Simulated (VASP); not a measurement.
# Ga: relaxation of the cell

Ga, I4/mmm (no. 139), 1 atom in the cell. RPBE; PAW potentials Ga_d (PBE set).

The cell is changed on purpose: volume scaled by 1.06.

What the run is for: cell; Relaxation passes: 3.

## Input

INCAR.step1:
```
GGA = RP
ISMEAR = 1
SIGMA = 0.05
LWAVE = False
LCHARG = False
NSW = 80
PREC = Accurate
LASPH = True
LREAL = False
ALGO = Normal
EDIFF = 1E-7
NELM = 120
GGA_COMPAT = False
IBRION = 2
ISIF = 3
EDIFFG = -0.002
NELMIN = 4
ENCUT = 750
KPAR = 8
POTIM = 0.5
```

INCAR.step4, as INCAR.step1 but for:
```
- NSW = 80
- IBRION = 2
- ISIF = 3
- EDIFFG = -0.002
- NELMIN = 4
- POTIM = 0.5
+ ISIF = 2
```

KPOINTS:
```
Automatic mesh
0
Gamma
  18 18 18
  0 0 0
```

POSCAR.step1:
```
Ga
1.0
   -1.4115506858      1.4115506858      2.3565534592
    1.4115506858     -1.4115506858      2.3565534592
    1.4115506858      1.4115506858     -2.3565534592
Ga
1
Direct
    0.0000000000      0.0000000000      0.0000000000
```

Commands (each step's output is kept before the next begins):
```
cat potpaw_PBE.64/Ga_d/POTCAR > POTCAR
cp INCAR.step1 INCAR
cp POSCAR.step1 POSCAR
mpirun -np 8 vasp_std > vasp.out
cp CONTCAR POSCAR
mpirun -np 8 vasp_std > vasp.out
cp CONTCAR POSCAR
mpirun -np 8 vasp_std > vasp.out
cp CONTCAR POSCAR
cp INCAR.step4 INCAR
mpirun -np 8 vasp_std > vasp.out
```

## Result

- Volume (A^3): 19.621
- Pressure left (GPa): -0.01
- Ionic steps: 19
- SCF steps in all: 136

Ionic steps, the passes one after another, each with its plane waves set up anew:

| Step | Energy (eV) | Volume (A^3/atom) | Pressure (GPa) | SCF steps |
|---|---|---|---|---|
| 1 | -2.52675 | 18.7815 | 2.45 | 11 |
| 2 | -2.53517 | 19.5737 | 0.35 | 7 |
| 3 | -2.53562 | 19.8201 | -0.23 | 7 |
| 4 | -2.53659 | 19.7919 | -0.23 | 7 |
| 5 | -2.53807 | 19.7050 | -0.11 | 7 |
| 6 | -2.53560 | 19.5040 | 0.36 | 7 |
| 7 | -2.53706 | 19.5847 | 0.06 | 7 |
| 8 | -2.53838 | 19.6664 | -0.09 | 7 |
| 9 | -2.53838 | 19.6583 | -0.17 | 5 |
| 10 | -2.53839 | 19.6619 | -0.05 | 5 |
| 11 | -2.53840 | 19.6272 | 0.03 | 5 |
| 12 | -2.53840 | 19.6313 | -0.03 | 5 |
| 13 | -2.53840 | 19.6296 | -0.02 | 4 |
| 14 | -2.53840 | 19.6284 | -0.01 | 4 |
| 15 | -2.53840 | 19.6233 | -0.01 | 5 |
| 16 | -2.53850 | 19.6233 | -0.01 | 11 |
| 17 | -2.53850 | 19.6183 | 0.03 | 5 |
| 18 | -2.53850 | 19.6213 | 0.00 | 5 |
| 19 | -2.53850 | 19.6213 | -0.01 | 11 |

The volume after each pass is 19.6233, 19.6213, 19.6213 A^3/atom.

VASP 6.6.1 took 180 s on 8 cores (AMD EPYC 7R13 (Zen 3)), a shared host.
